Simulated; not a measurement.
Method: DFT PBE, scalar-relativistic, plane waves, PAW. All cells share a 420 eV cutoff and Γ-centred k meshes spaced about 0.3 Å⁻¹ or finer (0.25 for metals, 2π included). No spin polarisation.

Temperature and zero-point effects are left out.

Two forms of CdTe₆ were relaxed alike.

A.

```cif
data_structure
_symmetry_space_group_name_H-M 'P6/mmm'
_symmetry_Int_Tables_number 191
_cell_length_a 10.0181
_cell_length_b 10.0181
_cell_length_c 3.0397
_cell_angle_alpha 90.000
_cell_angle_beta 90.000
_cell_angle_gamma 120.000
_cell_volume 264.20
loop_
_atom_site_label
_atom_site_type_symbol
_atom_site_symmetry_multiplicity
_atom_site_Wyckoff_symbol
_atom_site_fract_x
_atom_site_fract_y
_atom_site_fract_z
_atom_site_occupancy
Cd1 Cd 1 b 0.00000 0.00000 0.50000 1
Te1 Te 6 j 0.64200 0.00000 0.00000 1
```

B.

```cif
data_structure
_symmetry_space_group_name_H-M 'P3m1'
_symmetry_Int_Tables_number 156
_cell_length_a 4.6763
_cell_length_b 4.6763
_cell_length_c 12.7729
_cell_angle_alpha 90.000
_cell_angle_beta 90.000
_cell_angle_gamma 120.000
_cell_volume 241.89
loop_
_atom_site_label
_atom_site_type_symbol
_atom_site_symmetry_multiplicity
_atom_site_Wyckoff_symbol
_atom_site_fract_x
_atom_site_fract_y
_atom_site_fract_z
_atom_site_occupancy
Cd1 Cd 1 a 0.00000 0.00000 0.20939 1
Te1 Te 1 b 0.33333 0.66667 0.29045 1
Te2 Te 1 a 0.00000 0.00000 0.98181 1
Te3 Te 1 c 0.66667 0.33333 0.86005 1
Te4 Te 1 c 0.66667 0.33333 0.46831 1
Te5 Te 1 a 0.00000 0.00000 0.58351 1
Te6 Te 1 b 0.33333 0.66667 0.72847 1
```

Problem. Which is lower in energy, and by how much?

Solution. B is lower, by 171 meV/atom. A has space group P6/mmm (No. 191), 37.7 Å³/atom and no gap on its mesh; B has space group P3m1 (No. 156), 34.6 Å³/atom and no gap. Counting Te atoms around Cd (those within 1.25 times the shortest such distance or 1.15 times the sum of covalent radii; the shortest distance is added where it is long for a bond), A has Cd 12 from 3.9 Å and B has Cd 4. A holds Te–Te pairs (shortest 2.85 Å); in B the shortest Te–Te distance is 3.07 Å, near bonding range too. In A, Cd has 2 Cd at 3.04 Å and 12 Te at 3.90 Å; Te has 1 Te at 2.85 Å, 2 Te at 3.04 Å, 2 Te at 3.59 Å and 2 Cd at 3.90 Å. In B, around Cd lie 4 Te at 2.89–2.91 Å; Te on its first site is surrounded by 3 Cd at 2.89 Å and 3 Te at 3.53 Å; around Te on its second site lie 1 Cd at 2.91 Å and 3 Te at 3.12 Å; 4 more sites not described. Both come from trial cells of a structure search, whose lowest cell (R-3m, 31.6 Å³/atom) lies 20 meV/atom below the lower of the two.

No dispersion correction is applied, so the spacing and binding between layers, chains or molecules are poorly described (P3m1), and this can change margins and order among such cells. Spin–orbit coupling, which can matter for Te, is left out. Cells relaxed within their symmetry can be saddle points. Some types were kept out of the candidates beforehand, so the set may lack a known form.

Run times: 3 of the runs behind this (PBE cell relaxation; inputs of 7 atoms) took 6.2 to 16 min of wall time each, on one thread of Intel Xeon Platinum 8375C (Ice Lake). Launch command: `dft run input.yaml --threads 1 --pin off --max-ram 2560MiB --backend cpu --events-out ev --progress --plain --runs-dir out`. The hosts were shared, and the program was a development build.
